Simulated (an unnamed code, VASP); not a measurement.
# PC214 in two plane-wave programs

Aim: how closely do two programs agree when they are given the same cell, functional and k mesh? The cell is taken from a series of runs on this material, whose earlier steps may have relaxed, scaled, displaced or heated it; both programs get it as it stands.

Calculated with the unnamed code; plane waves, with VASP 6.6.1 beside it; LDA.

## Step 1: Set-up

The cell holds 215 atoms: 214 C and 1 P. Its edges and angles: a = 10.595 Å, b = 10.595 Å, c = 10.595 Å, α = 90.0°, β = 90.0°, γ = 90.0°. It derives from C (C (Fd-3m)). Nearest the centre at fractional (0.375, 0.375, 0.375): P215 at 0.00 Å, C105 at 1.91 Å, C106 at 1.92 Å, C78 at 1.92 Å, C31 at 1.92 Å, C16 at 1.93 Å, C107 at 1.93 Å, C82 at 2.65 Å.

## Step 2: unnamed code: single point, LDA

The unnamed code runs on its default PAW (the set named soft_2) files.

A single point takes one fixed geometry, so differences don't come from the geometry; what else differs is listed under the comparison.

File input.yaml:

```yaml
crystal:
  lattice:
    - [10.5951881, 0.0, 0.0]
    - [0.0, 10.5951881, 0.0]
    - [0.0, 0.0, 10.5951881]
  atoms:
    - { symbol: C, position: [0.00068898002, 0.00067706391, 0.00038992446] }
    - { symbol: C, position: [0.00183534718, 0.16784498262, 0.16761753167] }
    - { symbol: C, position: [0.16785732268, 0.00184512204, 0.16762655533] }
    - { symbol: C, position: [0.16791485781, 0.16791107011, 0.00168962377] }
    - { symbol: C, position: [0.08440122277, 0.08440087407, 0.08419618099] }
    - { symbol: C, position: [0.0858999001, 0.25203528265, 0.25185818306] }
    - { symbol: C, position: [0.25204188848, 0.08595822136, 0.25186835325] }
    - { symbol: C, position: [0.25210387959, 0.25210712008, 0.08608761139] }
    - { symbol: C, position: [0.00106220649, 0.00106000152, 0.33359549381] }
    - { symbol: C, position: [-0.00012364951, 0.16670991397, 0.50060774463] }
    - { symbol: C, position: [0.16672008745, -0.00011648703, 0.50059580807] }
    - { symbol: C, position: [0.17066955389, 0.17068880927, 0.33544215741] }
    - { symbol: C, position: [0.0845998273, 0.08462048016, 0.41773646723] }
    - { symbol: C, position: [0.08135618926, 0.24954699586, 0.58525454524] }
    - { symbol: C, position: [0.24953873012, 0.08140582337, 0.585220321] }
    - { symbol: C, position: [0.25137811286, 0.25151273976, 0.42717311352] }
    - { symbol: C, position: [-5.509022e-05, -6.745863e-05, 0.66697431967] }
    - { symbol: C, position: [0.00034809852, 0.16685994089, 0.83404687094] }
    - { symbol: C, position: [0.16687320506, 0.00034136535, 0.83404653129] }
    - { symbol: C, position: [0.16627551364, 0.16627850876, 0.66759807936] }
    - { symbol: C, position: [0.08319034816, 0.08319381523, 0.75085551669] }
    - { symbol: C, position: [0.08404028424, 0.25042096015, 0.9177160439] }
    - { symbol: C, position: [0.25042156426, 0.08404442826, 0.91772002359] }
    - { symbol: C, position: [0.24972947296, 0.24973876932, 0.75045554549] }
    - { symbol: C, position: [0.00111699936, 0.33389259211, 0.00088354271] }
    - { symbol: C, position: [-0.00014662686, 0.50091102427, 0.16647871207] }
    - { symbol: C, position: [0.17078223698, 0.33579735672, 0.17070257369] }
    - { symbol: C, position: [0.16676048035, 0.50083708024, -0.00030951597] }
    - { symbol: C, position: [0.08480676529, 0.41784172035, 0.08474204638] }
    - { symbol: C, position: [0.08126135111, 0.58560501395, 0.24952635558] }
    - { symbol: C, position: [0.25204662884, 0.42726022792, 0.25277701662] }
    - { symbol: C, position: [0.24967275738, 0.58538368848, 0.08139925252] }
    - { symbol: C, position: [0.00048987631, 0.3340358275, 0.33379085898] }
    - { symbol: C, position: [-0.00076354618, 0.50031734529, 0.5000369708] }
    - { symbol: C, position: [0.16410875803, 0.33313847167, 0.50374656515] }
    - { symbol: C, position: [0.16382397996, 0.50444573148, 0.33257747945] }
    - { symbol: C, position: [0.08268077512, 0.41728431896, 0.41693216247] }
    - { symbol: C, position: [0.08199195223, 0.58379707027, 0.58356031046] }
    - { symbol: C, position: [0.24567426069, 0.41704008123, 0.58562087818] }
    - { symbol: C, position: [0.24547743313, 0.58613537626, 0.41699121475] }
    - { symbol: C, position: [-0.0011062449, 0.33328167983, 0.66757962679] }
    - { symbol: C, position: [-0.00073712141, 0.5001860426, 0.83341433356] }
    - { symbol: C, position: [0.16659400626, 0.33352171452, 0.83381641013] }
    - { symbol: C, position: [0.16455811872, 0.50026161294, 0.66815163312] }
    - { symbol: C, position: [0.08210072448, 0.41673202529, 0.75095927838] }
    - { symbol: C, position: [0.0828890643, 0.58364846258, 0.91639622991] }
    - { symbol: C, position: [0.25004501556, 0.4169318062, 0.91679759735] }
    - { symbol: C, position: [0.24911755728, 0.58320681721, 0.74984604834] }
    - { symbol: C, position: [-7.178683e-05, 0.66721415153, -0.00037969439] }
    - { symbol: C, position: [0.00028742618, 0.83429655123, 0.16653462436] }
    - { symbol: C, position: [0.16618074719, 0.66795292573, 0.1659910155] }
    - { symbol: C, position: [0.16684423095, 0.83429234896, 2.747821e-05] }
    - { symbol: C, position: [0.08318537392, 0.75101079337, 0.08300106256] }
    - { symbol: C, position: [0.08396680341, 0.91784949804, 0.25018527166] }
    - { symbol: C, position: [0.24965182398, 0.75071940357, 0.24951184761] }
    - { symbol: C, position: [0.25039788906, 0.91787191015, 0.08378874152] }
    - { symbol: C, position: [-0.00125560638, 0.66796074778, 0.33294107821] }
    - { symbol: C, position: [-0.00079424329, 0.83370154399, 0.49994262555] }
    - { symbol: C, position: [0.16437068818, 0.66867106898, 0.49998867347] }
    - { symbol: C, position: [0.16650475335, 0.83410649815, 0.33327482216] }
    - { symbol: C, position: [0.08199891577, 0.75123600187, 0.41660053624] }
    - { symbol: C, position: [0.08281709109, 0.91652049244, 0.58355717182] }
    - { symbol: C, position: [0.24905536467, 0.7501074192, 0.58304941886] }
[... 36 lines left out ...]
    - { symbol: C, position: [0.50430051952, 0.33292217627, 0.16391161761] }
    - { symbol: C, position: [0.50023914041, 0.50022814391, -0.00092250091] }
    - { symbol: C, position: [0.41716798351, 0.41713934906, 0.0829476651] }
    - { symbol: C, position: [0.41680154985, 0.58580635113, 0.24581920253] }
    - { symbol: C, position: [0.58586606681, 0.41682518808, 0.24578446897] }
    - { symbol: C, position: [0.58369285073, 0.58368852335, 0.08193506523] }
    - { symbol: C, position: [0.32271764219, 0.49768418422, 0.4966629151] }
    - { symbol: C, position: [0.4979225934, 0.32270207023, 0.49675858011] }
    - { symbol: C, position: [0.49857906827, 0.49844070945, 0.32236374631] }
    - { symbol: C, position: [0.41415228468, 0.57914435691, 0.57881334011] }
    - { symbol: C, position: [0.57918764789, 0.41416894737, 0.57883276975] }
    - { symbol: C, position: [0.57929922084, 0.57927601859, 0.4140952716] }
    - { symbol: C, position: [0.33280280578, 0.33282439097, 0.66658635763] }
    - { symbol: C, position: [0.33303409514, 0.49991930087, 0.83273518943] }
    - { symbol: C, position: [0.49992284739, 0.33303568067, 0.83273625268] }
    - { symbol: C, position: [0.49786684972, 0.49785811566, 0.6634457601] }
    - { symbol: C, position: [0.41592917372, 0.41593207445, 0.74913850744] }
    - { symbol: C, position: [0.41644440211, 0.58336879742, 0.91571840412] }
    - { symbol: C, position: [0.58337349718, 0.41644482632, 0.91571587644] }
    - { symbol: C, position: [0.5820533662, 0.58205595434, 0.74784322344] }
    - { symbol: C, position: [0.33325494706, 0.6678412457, -0.00140141434] }
    - { symbol: C, position: [0.33349625451, 0.83408628258, 0.16632486715] }
    - { symbol: C, position: [0.50042865296, 0.66855997435, 0.16431453523] }
    - { symbol: C, position: [0.5002284303, 0.83362316301, -0.00100405167] }
    - { symbol: C, position: [0.41666939482, 0.75106305469, 0.08197260519] }
    - { symbol: C, position: [0.41696242011, 0.91689667152, 0.24980040003] }
    - { symbol: C, position: [0.5832472055, 0.75008350753, 0.24894047995] }
    - { symbol: C, position: [0.58366073159, 0.91652510521, 0.08267223242] }
    - { symbol: C, position: [0.33268035325, 0.66721583918, 0.33262734021] }
    - { symbol: C, position: [0.33300645391, 0.83306854049, 0.49973659678] }
    - { symbol: C, position: [0.49792784194, 0.66400691321, 0.49766867732] }
    - { symbol: C, position: [0.49997232337, 0.83306596776, 0.33280491583] }
    - { symbol: C, position: [0.41592780129, 0.74945715217, 0.41574682032] }
    - { symbol: C, position: [0.41647105256, 0.91587950051, 0.58321145195] }
    - { symbol: C, position: [0.58210979128, 0.74812066931, 0.58190902141] }
    - { symbol: C, position: [0.58346242047, 0.91586054279, 0.41626178865] }
    - { symbol: C, position: [0.33214371295, 0.66510330193, 0.66475839163] }
    - { symbol: C, position: [0.33314358744, 0.83317444812, 0.83289528656] }
    - { symbol: C, position: [0.4995460084, 0.66592295671, 0.83181243197] }
    - { symbol: C, position: [0.49956960523, 0.83209492381, 0.6657471396] }
    - { symbol: C, position: [0.41606302408, 0.74884223046, 0.74864067784] }
    - { symbol: C, position: [0.41682239495, 0.91679524106, 0.91664140797] }
    - { symbol: C, position: [0.58309256705, 0.74962702676, 0.91548656183] }
    - { symbol: C, position: [0.58312128766, 0.91567564697, 0.7495074538] }
    - { symbol: C, position: [0.66721407611, -8.536052e-05, -0.00038070761] }
    - { symbol: C, position: [0.66797492733, 0.16616867312, 0.16597586991] }
    - { symbol: C, position: [0.8342990585, 0.00027160906, 0.16653024857] }
    - { symbol: C, position: [0.83429584889, 0.16682723542, 1.798884e-05] }
    - { symbol: C, position: [0.75100013489, 0.08318916648, 0.08300061066] }
    - { symbol: C, position: [0.75073026878, 0.24964835107, 0.2494983431] }
    - { symbol: C, position: [0.91783868676, 0.08395846712, 0.25018219794] }
    - { symbol: C, position: [0.91785720286, 0.25039428752, 0.08377537777] }
    - { symbol: C, position: [0.66796863905, -0.0012682559, 0.33293616214] }
    - { symbol: C, position: [0.66870749403, 0.16436460267, 0.50001100377] }
    - { symbol: C, position: [0.83370115158, -0.00080157065, 0.49994942613] }
    - { symbol: C, position: [0.83411527151, 0.16649438767, 0.33327147127] }
    - { symbol: C, position: [0.75122246375, 0.08200697095, 0.41659527908] }
    - { symbol: C, position: [0.75011460187, 0.24905812969, 0.5830582836] }
    - { symbol: C, position: [0.91650656041, 0.08281414938, 0.58356324343] }
    - { symbol: C, position: [0.91688149814, 0.24998883233, 0.41673915187] }
    - { symbol: C, position: [0.66678052701, -0.00104246234, 0.66653443745] }
    - { symbol: C, position: [0.66707611228, 0.16632050676, 0.83313946788] }
    - { symbol: C, position: [0.83357347469, -0.0001043843, 0.83329273871] }
    - { symbol: C, position: [0.8334586973, 0.16628495476, 0.66687715551] }
    - { symbol: C, position: [0.75003770193, 0.08275514654, 0.74991456009] }
    - { symbol: C, position: [0.75070265321, 0.24978200756, 0.91611956471] }
    - { symbol: C, position: [0.91711733334, 0.08341192612, 0.9169320678] }
    - { symbol: C, position: [0.91633422889, 0.24974051283, 0.75054951969] }
    - { symbol: C, position: [0.66786671905, 0.33323502566, -0.00142434272] }
    - { symbol: C, position: [0.66861175946, 0.50041932898, 0.16428235894] }
    - { symbol: C, position: [0.83409781723, 0.33349171623, 0.16630975681] }
    - { symbol: C, position: [0.83363249082, 0.50022754115, -0.0010153894] }
    - { symbol: C, position: [0.75107435852, 0.41668497143, 0.08195479113] }
    - { symbol: C, position: [0.750091699, 0.58325791221, 0.24892874928] }
    - { symbol: C, position: [0.91687891778, 0.41696502716, 0.24979194577] }
    - { symbol: C, position: [0.91650855597, 0.5836843483, 0.0826581724] }
    - { symbol: C, position: [0.66728788808, 0.33268034626, 0.33260517406] }
    - { symbol: C, position: [0.6640644236, 0.49792886002, 0.49767761014] }
    - { symbol: C, position: [0.83308825396, 0.3330021807, 0.49974479196] }
    - { symbol: C, position: [0.83308492026, 0.49997746003, 0.33279812695] }
    - { symbol: C, position: [0.74947727321, 0.41592949803, 0.41574625791] }
    - { symbol: C, position: [0.74812970938, 0.5821218041, 0.58191825806] }
    - { symbol: C, position: [0.91586828269, 0.41647497467, 0.5832264501] }
    - { symbol: C, position: [0.91585091283, 0.58347324059, 0.41626504721] }
    - { symbol: C, position: [0.66515851767, 0.33212692627, 0.66479221505] }
    - { symbol: C, position: [0.66592569759, 0.49954767511, 0.83181597346] }
    - { symbol: C, position: [0.83318516249, 0.33312727605, 0.8328971252] }
    - { symbol: C, position: [0.83210645423, 0.49957373233, 0.66575841966] }
    - { symbol: C, position: [0.74884808513, 0.41607654115, 0.74864934826] }
    - { symbol: C, position: [0.74961851636, 0.58310840547, 0.91548563968] }
    - { symbol: C, position: [0.91677958121, 0.41684175837, 0.91663570031] }
    - { symbol: C, position: [0.915668087, 0.58314072128, 0.7495162018] }
    - { symbol: C, position: [0.6667760926, 0.66677422758, -0.00132268368] }
    - { symbol: C, position: [0.6671491745, 0.83344778949, 0.16597883813] }
    - { symbol: C, position: [0.83346067807, 0.66715449802, 0.16597266927] }
    - { symbol: C, position: [0.83357204762, 0.83356532488, -0.0004204609] }
    - { symbol: C, position: [0.75002163933, 0.75003666009, 0.08256029103] }
    - { symbol: C, position: [0.75075964064, 0.9162669255, 0.24959326683] }
    - { symbol: C, position: [0.91626555175, 0.7507701342, 0.24958592243] }
    - { symbol: C, position: [0.91710650622, 0.91711074795, 0.08320345026] }
    - { symbol: C, position: [0.66536417159, 0.66534392446, 0.33180126833] }
    - { symbol: C, position: [0.66599975919, 0.83211715209, 0.49935142399] }
    - { symbol: C, position: [0.83212522675, 0.66600794648, 0.49935389025] }
    - { symbol: C, position: [0.83320098709, 0.83319319413, 0.33280400802] }
    - { symbol: C, position: [0.7489026219, 0.74890679707, 0.41594115848] }
    - { symbol: C, position: [0.74967862665, 0.91567169938, 0.58300045036] }
    - { symbol: C, position: [0.9156652005, 0.74969638069, 0.58300434294] }
    - { symbol: C, position: [0.91676390915, 0.91677434253, 0.41673226027] }
    - { symbol: C, position: [0.66556461321, 0.66556563744, 0.6653374683] }
    - { symbol: C, position: [0.66655394026, 0.83284461723, 0.83259931692] }
    - { symbol: C, position: [0.83284760742, 0.66655709806, 0.83260090879] }
    - { symbol: C, position: [0.83285862085, 0.83285744646, 0.66633044049] }
    - { symbol: C, position: [0.74927601052, 0.74929104419, 0.74914303758] }
    - { symbol: C, position: [0.75005521063, 0.91640213779, 0.91624100804] }
    - { symbol: C, position: [0.91639163207, 0.75007391117, 0.91624045413] }
    - { symbol: C, position: [0.91639330044, 0.91640392975, 0.74995376333] }
    - { symbol: P, position: [0.3750078269, 0.37498638955, 0.37476634414] }
  host:
    repeats: [3, 3, 3]
    atoms:
      - { symbol: C, position: [0.0, 0.0, 0.0] }
      - { symbol: C, position: [0.0, 0.5, 0.5] }
      # ... 6 more atoms of the perfect host
basis:
  ecutwfc: 420
  xc_grid: 2
hamiltonian:
  xc: lda
kpoints:
  mp_grid: { grid: [1, 1, 1] }
magnetization:
  spin_polarized: true
  initial_magnetization: 1
  spin_locking: { lock_magnetization: hard }
scf:
  occupations: { method: fermi_dirac, width: 0.01 }
  max_iter: 80
  n_extra_bands: 16
  lower_state_search: "off"
output:
  forces: true
checkpoint:
  read: "../exc.ground.q0_M1.run"
  write: "../exc0_q0_M1.ground.lm0.3.run"
  compress: false
  write_wavefunctions: false
  write_every: 100000
```

Command:

```sh
> dft run input.yaml --threads 12 --pin off --max-ram 56524MiB --backend cuda --events-out ev --progress --plain --runs-dir out --max-vram 78GiB
```

Output:

```text
Warning: the band count 447 (scf.n_extra_bands) hosts the net moment |M| = 1.0000 μB (N_el = 861) but caps the reachable moment at 2·n_bands − N_el = 33.0000 μB, below the 646 bands that the automatic [...]
Warning: checkpoint.read: the run can stay near the saved state's solution: 215 site(s) moved relative to the saved geometry (max |Δs| = 1.185e-3 fractional); the SCF starts from the saved state under [...]
[...]
Engine: dft, aarch64-unknown-linux-gnu
[...]
Pseudopotential: C, paw, valence charge 4, recommended cutoff 420 eV (normal), C.paw
Pseudopotential: P, paw, valence charge 5, recommended cutoff 420 eV (normal), P.paw
Functional definition: SPW92
[...]
Crystal: 215 atoms, lattice volume = 1189.395 Å³
Basis set: ecut = 420 eV, 23127 PW (Γ), exchange–correlation on 144×144×144 points (8 copies of the dense FFT grid, shifted against one another)
[...]
k-points: 1
[...]
Functional: x = slater, c = lda
[...]
SCF iter   1: F=—  HF=-52719.528368 eV  |F-HF|=—  |Δ(HF+E_count)|=         —  Δρ=7.74e-4 (↑6.73e-4 ↓7.74e-4)  dr2=2.12e-2  dr2_m=5.37e-4  M=1.000 μB ∫|m|=1.042 μB  β_m=0.30  ethr=2.26e-6  ⟨swp⟩=3.0  H [...]
preconditioner: auto → Resta (q_TF=auto, 2.585 Å⁻¹)  ε∞=6.5  [insulator: Δε(μ)=0.042 eV  Ē_g=13.416 eV  σ=0.010 eV  W_gap=0.78  n_scr=364 (ndim 8)  ℏωp=31.6 eV  f_vac=0.000  D(μ)=19.33/eV (n_scr^D=92) [...]
spin=Collinear: Resta preconditioning applied to the charge; magnetization (m = ρ↑ − ρ↓) channel mixes plain (no charge-response kernel on spin).
SCF iter   2: F=—  HF=-52719.523055 eV  |F-HF|=—  |Δ(HF+E_count)|=   5.31e-3  Δρ=4.93e-4 (↑4.71e-4 ↓4.93e-4)  dr2=8.51e-3  dr2_m=1.51e-4  M=1.000 μB ∫|m|=1.041 μB  β_m=0.56  ethr=2.26e-6  ⟨swp⟩=2.0  H [...]
[...]
SCF 1 converged in 9 iterations: F = -52719.523150 eV  dr2 = 5.00e-10
[...]
SCF converged after 9 iterations
[...]
```

It took 2.1 s on 1 × NVIDIA GB200 (shared by up to 2 runs) with 12 threads of Arm Neoverse V2, shared host; peak memory 1.3 GiB.

[end of part 1 of 2]

[Lines on the potential files, build, host, timing and source positions are cut from VASP's logs without a mark.]

[Logs are printed without paths, hosts, clocks, repeated set-up lines and the standing remarks that a program may print on its own settings, such as how far it seeks lower states.]

[Hosts, paths, dates, database ids (printed as entryN), source tags and the programs' standing remarks are cut or masked in the printed files.]

[VASP runs that did not converge can be left out without a line of their own.]
